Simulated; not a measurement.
Method: DFT PBE, scalar-relativistic, plane waves, PAW. All cells share a 420 eV cutoff and Γ-centred k meshes spaced about 0.3 Å⁻¹ or finer (0.25 for metals, 2π included). No spin polarisation in the final relaxations.

Each of these unrelaxed guesses is relaxed in cell and atoms within its symmetry. A guess keeps its type if space group and coordination stay and the shape of the cell changes little (axis ratios within about 15 %, angles within 6°); the volume may change.

1. Be2Cd4Te

Space group I4/mmm (No. 139). a = 6.140 Å, b = 6.140 Å, c = 8.438 Å, α = 90.00°, β = 90.00°, γ = 90.00°
```json
{"atom": "Be", "site": "4e", "symmetry": "4mm", "x": "0.0000", "y": "0.0000", "z": "0.7184"}
{"atom": "Cd", "site": "8i", "symmetry": "m2m.", "x": "0.7206", "y": "0.0000", "z": "0.0000"}
{"atom": "Te", "site": "2b", "symmetry": "4/mmm", "x": "0.0000", "y": "0.0000", "z": "0.5000"}
```

2. ScInTeSe

Space group P3m1 (No. 156). a = 4.050 Å, b = 4.050 Å, c = 7.150 Å, α = 90.00°, β = 90.00°, γ = 120.00°
```tsv
atom	site	symmetry	x	y	z
Sc	1a	3m.	0.0000	0.0000	0.0000
In	1a	3m.	0.0000	0.0000	0.5000
Te	1b	3m.	0.3333	0.6667	0.2350
Se	1c	3m.	0.6667	0.3333	0.8000
```

3. Si4S

Space group Pmma (No. 51). a = 3.818 Å, b = 3.818 Å, c = 14.913 Å, α = 90.00°, β = 90.00°, γ = 90.00°
| atom | site | symmetry | x | y | z |
| --- | --- | --- | --- | --- | --- |
| Si | 2e | mm2 | 0.7500 | 0.0000 | 0.3170 |
| Si | 2f | mm2 | 0.7500 | 0.5000 | 0.2270 |
| Si | 2f | mm2 | 0.7500 | 0.5000 | 0.8640 |
| Si | 2e | mm2 | 0.7500 | 0.0000 | 0.9550 |
| S | 2e | mm2 | 0.2500 | 0.0000 | 0.4000 |

4. Mg5Te2

Space group R-3m:H (No. 166). a = 6.516 Å, b = 6.516 Å, c = 14.164 Å, α = 90.00°, β = 90.00°, γ = 120.00°
| atom | site | symmetry | x | y | z |
| --- | --- | --- | --- | --- | --- |
| Mg | 6c | 3m | 0.3333 | 0.6667 | 0.9215 |
| Mg | 9e | .2/m | 0.1667 | 0.3333 | 0.3333 |
| Te | 3a | -3m | 0.0000 | 0.0000 | 0.0000 |
| Te | 3b | -3m | 0.3333 | 0.6667 | 0.1667 |

Question: Which keep their type?

Answer: Guesses 2 and 3 keep their type.

```csv
guess,kept,start group,end group,V start (Å³/atom),V end,"b/a and c/a, end over start",nearest neighbours start,nearest neighbours end
1,no,I4/mmm,I4/mmm,22.7,25.4,"1.00, 0.63","Be 1, Cd 3, Te 2","Be 1, Cd 3, Te 2"
2,yes,P3m1,P3m1,25.4,29.2,"1.00, 1.12","In 6, Sc 6, Se 3, Te 6","In 6, Sc 6, Se 3, Te 6"
3,yes,Pmma,Pmma,21.7,23.0,"1.07, 1.14","S 2, Si 4","S 2, Si 4"
4,no,R-3m,R-3m,24.8,25.7,"1.00, 1.21","Mg 2/3, Te 6/8","Mg 4/10, Te 8/12"
```

Neighbours count within 15 % of an atom's shortest distance; end groups are read at 0.02 Å (0.05 Å in metals).

Weakly bound directions are ill-defined at this level, which has no dispersion term (Si4S Pmma). Spin–orbit coupling, which can matter for Te, is left out. With atoms moved at random, Si4S Pmma came back. Without a clear test, and held by symmetry: Be2Cd4Te I4/mmm, ScInTeSe P3m1 and Mg5Te2 R-3m.

In counts of neighbours, a slash parts the counts of unlike sites.

Time and hardware: 8 of the runs behind this (PBE cell relaxation; inputs of 4 to 10 atoms) took 23 s to 6.6 min of wall time each (median 77 s), on one thread of Intel Xeon at 2.7 GHz. Launch command: `dft run input.yaml --threads 1 --pin off --max-ram 2560MiB --backend cpu --events-out ev --progress --plain --runs-dir out`. The hosts were shared, and the program was a development build.
